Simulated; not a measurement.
Theory: DFT PBE, scalar-relativistic, plane waves, PAW. Settings: cutoff 420 eV, Γ-centred meshes spaced at most about 0.3 Å⁻¹, and about 0.25 Å⁻¹ or finer for metals (2π included), Gaussian smearing. No spin polarisation.

All energies are static (0 K, no zero-point motion).

Question: Which of these relaxed structures of La4TaRh is the lowest in energy?
A.

```xyz
6
Lattice="5.3994 0.0000 0.0000 -2.6997 4.6760 0.0000 0.0000 0.0000 6.0265" Properties=species:S:1:pos:R:3 pbc="T T T"
La    2.6997    1.5587    1.5375
La    2.6997    1.5587    4.4890
La    0.0000    3.1173    1.5375
La    0.0000    3.1173    4.4890
Ta    0.0000    0.0000    3.0132
Rh    0.0000    0.0000    0.0000
```

B.

```xyz
6
Lattice="3.6579 -4.2660 0.0000 3.6579 4.2660 0.0000 0.0000 0.0000 5.8692" Properties=species:S:1:pos:R:3 pbc="T T T"
La    3.6579    1.4985    0.0000
La    3.6579   -1.4985    0.0000
La    1.8290   -2.1330    2.9346
La    1.8290    2.1330    2.9346
Ta    0.0000    0.0000    0.0000
Rh    3.6579    0.0000    2.9346
```

C.

```xyz
6
Lattice="6.1215 0.0000 0.0000 0.0000 6.1215 0.0000 0.0000 0.0000 6.1215" Properties=species:S:1:pos:R:3 pbc="T T T"
La    1.5288    1.5288    1.5288
La    4.5927    4.5927    1.5288
La    4.5927    1.5288    4.5927
La    1.5288    4.5927    4.5927
Ta    0.0000    0.0000    0.0000
Rh    3.0607    3.0607    3.0607
```

Answer: A. The next of these, B, lies 37 meV/atom higher. Forms: A P6/mmm; B Cmmm; C P-43m. Counting all near atoms (those within 1.25 times the shortest distance at each site; a plus sign parts nearer from farther groups; a slash parts the counts of unlike sites): A has La 5+6, Ta 2+12, Rh 2+12; B has La 2/4, Ta 2, Rh 4+4; C has La 2, Ta 4, Rh 4. All come from invented guesses. Even the lowest of the cells shown lies +0.30 eV/atom against the elements.

Spin–orbit coupling, which can matter for Ta, is left out. Cells relaxed within their symmetry can be saddle points. Some candidate types were left out of the draw beforehand, so a known form may be missing.
